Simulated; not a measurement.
# Two states of K₂TiF₅

```
CELL_PARAMETERS angstrom
5.94571 0.03299 -0.02207
-2.94428 4.81794 0.01654
-0.01798 0.00518 4.61897
ATOMIC_POSITIONS crystal
F 0.18660 0.28964 0.25860
F 0.68765 0.82856 0.26226
F 0.79356 0.15696 0.75987
F 0.37904 0.16004 0.75664
F 0.85527 0.68966 0.76411
Ti 0.01309 0.98946 0.00222
K 0.35259 0.66401 0.72566
K 0.64841 0.32683 0.27764
```

The numbers come from plane-wave PAW DFT: r2SCAN, with U_eff = 3.18 eV on Ti d (all-electron-ortho-atomic projectors), 500 eV, 4×4×4 (shifted by 0.5, 0.5, 0 steps) k points, fermi-dirac occupations (width 0.1 eV). Nothing was relaxed.

State A: Ti6 up (collinear spin). State B: no moments (no spin polarisation).

Q: Which state is lower, and how do they differ?

A: State A is lower by 164.6 meV an atom at zero smearing; in free energy at this smearing B lies +156.1 meV an atom from A.

```json
{"state": "A", "free energy (meV/atom)": "0.0", "largest moment in a small sphere (μB)": "0.66", "net moment (μB/cell)": "1.00", "gap on mesh (eV)": "3.20", "pressure (GPa)": "-2.6", "largest force (eV/Å)": "3.45"}
{"state": "B", "free energy (meV/atom)": "156.1", "largest moment in a small sphere (μB)": "0.00", "net moment (μB/cell)": "0.00", "gap on mesh (eV)": "metal", "pressure (GPa)": "-3.1", "largest force (eV/Å)": "3.21"}
```

Origin: a cell with a point defect, so it need not be a known compound. Caveats: an odd or shifted mesh can miss the band edges, so this level's true gap may be smaller; atoms or cell far from equilibrium; odd electron count without spin polarisation, so a magnetic state may lie lower; the Fermi level lies in a narrow band between gaps, which spin or distortion may split; the k mesh is coarse if the cell is a metal.

Of two timed runs behind this (inputs of 8 atoms), the shorter took 3.4 min of wall time and the longer 5.4 min, on one thread (processor not recorded). Launch command: `dft run input.yaml --threads 1 --pin off --max-ram 2560MiB --backend cpu --events-out ev --progress --plain --runs-dir out`. The program was a development build.
